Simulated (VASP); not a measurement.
ZrTaO4: single point with PBE

The system is ZrTaO4.

```xyz
12
Lattice="5.1279 0.0000 0.0000 0.0000 5.1412 0.0000 -1.1225 0.0000 5.2320" Properties=species:S:1:pos:R:3 pbc="T T T"
Zr    0.9283    0.2432    2.3851
Zr    3.0771    2.8138    2.8469
Ta    3.6429    4.8718    0.2112
Ta    0.3624    2.3012    5.0207
O    -0.2910    1.7388    3.1855
O     4.2964    4.3094    2.0465
O     2.5906    1.2809    1.3540
O     1.4147    3.8515    3.8780
O     3.8141    3.4551    4.7641
O     0.1912    0.8845    0.4679
O     2.0216    1.2634    4.0617
O     1.9837    3.8340    1.1703
```

The cell was built by a generator and needn't be a form met in nature.

- Program: VASP 6.6.1
- Task: single point
- Functional: PBE
- Potentials or basis: VASP PAW PBE potentials, release 64 (Zr_sv, Ta_pv, O)
- Cutoff: 520 eV
- k mesh: 6 × 6 × 6
- Occupations: gaussian, width 0.1 eV
- Spin: collinear spin, ferromagnetic start
- Starting moments: [1.5, 1.5, 1.5, 1.5, 0.0, 0.0, 0.0, 0.0, 0.0, 0.0, 0.0, 0.0] μB
- Further INCAR settings: ALGO = Normal; EDIFF = 1e-06

| Property | Result |
| --- | --- |
| Pressure | 0.0 GPa |
| Largest force | 0.006 eV/Å |
| Band gap on the k mesh | none (metal or under the smearing width) |
| Net moment | 0.00 μB per cell |
| Valence electrons inside the program's atomic spheres | Zr 9.66; Ta 8.68; O 5.10, 5.08 |

Forces on the atoms (eV/Å):
```
Zr   0.002 -0.002  0.004
Zr  -0.002 -0.002 -0.004
Ta  -0.004  0.002 -0.002
Ta   0.004  0.002  0.002
O   -0.003 -0.003  0.002
O    0.003 -0.003 -0.002
O   -0.003 -0.002  0.001
O    0.003 -0.002 -0.001
O    0.002  0.003 -0.002
O   -0.002  0.003  0.002
O   -0.003  0.002  0.004
O    0.003  0.002 -0.004
```

Levels at points of the mesh, in eV from the Fermi level:
Spin up:
```
           k point  band 43  band 44  band 45  band 46  band 47  band 48  band 49  band 50  band 51  band 52
(0.00, 0.00, 0.00)    -4.40    -4.32    -3.84    -3.66     0.09     0.28     0.77     0.81     1.27     1.50
(0.50, 0.00, 0.00)    -4.60    -4.36    -4.14    -3.74    -0.46     0.41     0.66     0.73     1.22     1.34
(0.00, 0.50, 0.00)    -4.63    -4.63    -4.09    -4.09     0.25     0.25     0.96     0.96     1.45     1.45
(0.50, 0.50, 0.00)    -4.76    -4.76    -4.36    -4.36     0.01     0.01     0.71     0.71     1.60     1.60
(0.00, 0.00, 0.50)    -4.66    -4.50    -4.15    -4.14    -0.19     0.32     0.43     1.05     1.55     1.57
(0.50, 0.00, 0.50)    -4.82    -4.50    -4.30    -4.10    -0.26    -0.17     0.82     1.15     1.25     1.29
(0.00, 0.50, 0.50)    -4.52    -4.52    -4.38    -4.38     0.09     0.09     0.60     0.60     1.18     1.18
(0.50, 0.50, 0.50)    -4.68    -4.68    -4.37    -4.37    -0.29    -0.29     0.72     0.72     1.12     1.12
```
Spin down:
```csv
k point,band 44,band 45,band 46,band 47,band 48,band 49,band 50,band 51
"(0.00, 0.00, 0.00)",-4.32,-3.84,-3.66,0.09,0.28,0.78,0.81,1.27
"(0.50, 0.00, 0.00)",-4.36,-4.14,-3.74,-0.46,0.41,0.66,0.73,1.22
"(0.00, 0.50, 0.00)",-4.63,-4.09,-4.09,0.25,0.25,0.96,0.96,1.45
"(0.50, 0.50, 0.00)",-4.76,-4.36,-4.36,0.01,0.01,0.72,0.72,1.60
"(0.00, 0.00, 0.50)",-4.50,-4.15,-4.14,-0.19,0.32,0.43,1.05,1.55
"(0.50, 0.00, 0.50)",-4.50,-4.30,-4.10,-0.25,-0.17,0.82,1.15,1.25
"(0.00, 0.50, 0.50)",-4.52,-4.38,-4.38,0.09,0.09,0.60,0.60,1.18
"(0.50, 0.50, 0.50)",-4.68,-4.37,-4.37,-0.29,-0.29,0.72,0.72,1.12
```

Wall time 3.9 min on 8 MPI ranks on Intel(R) Xeon(R) Platinum 8488C (Sapphire Rapids), on a shared host, peak memory 0.94 GiB a rank.

The run has no spin-orbit coupling, so splittings on Ta are missing.
